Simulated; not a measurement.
# Ge, A15: geometry optimisation

Theory: DFT, RPBE, plane waves (420 eV) with PAW, scalar-relativistic. The PAW files were generated under PBE, with cores re-solved for the functional.

k-point mesh 5×5×5, Fermi-Dirac smearing 0.1 eV, no spin polarisation. Cell and atoms relax.

Starting structure:

```yaml
crystal:
  lattice:
    - [5.35904, 0.00000, 0.00000]
    - [0.00000, 5.35904, 0.00000]
    - [0.00000, 0.00000, 5.35904]
  atoms:
    - { symbol: Ge, position: [0.00000, 0.00000, 0.00000] }
    - { symbol: Ge, position: [0.50000, 0.50000, 0.50000] }
    - { symbol: Ge, position: [0.25000, 0.00000, 0.50000] }
    - { symbol: Ge, position: [0.75000, 0.00000, 0.50000] }
    - { symbol: Ge, position: [0.50000, 0.25000, 0.00000] }
    - { symbol: Ge, position: [0.50000, 0.75000, 0.00000] }
    - { symbol: Ge, position: [0.00000, 0.50000, 0.25000] }
    - { symbol: Ge, position: [0.00000, 0.50000, 0.75000] }
```

Task: What cell does the relaxation end in?

Result: Pm-3n with a = 5.467 Å; 20.43 Å³ per atom against 19.24 at the start (6.2 %).

Task: How much energy does the relaxation gain?

Result: 14.1 meV per atom.

Cost: the RPBE relaxation behind this (8 atoms in its input) needed 7.6 s (wall time) on 4 threads of Arm Neoverse V1, with a peak memory of 0.6 GiB. Launch command: `dft run input.yaml --threads 4 --pin off --max-ram 8192MiB --backend cpu --events-out ev --progress --plain --runs-dir out`. The host was shared with other jobs. The program was a development build.
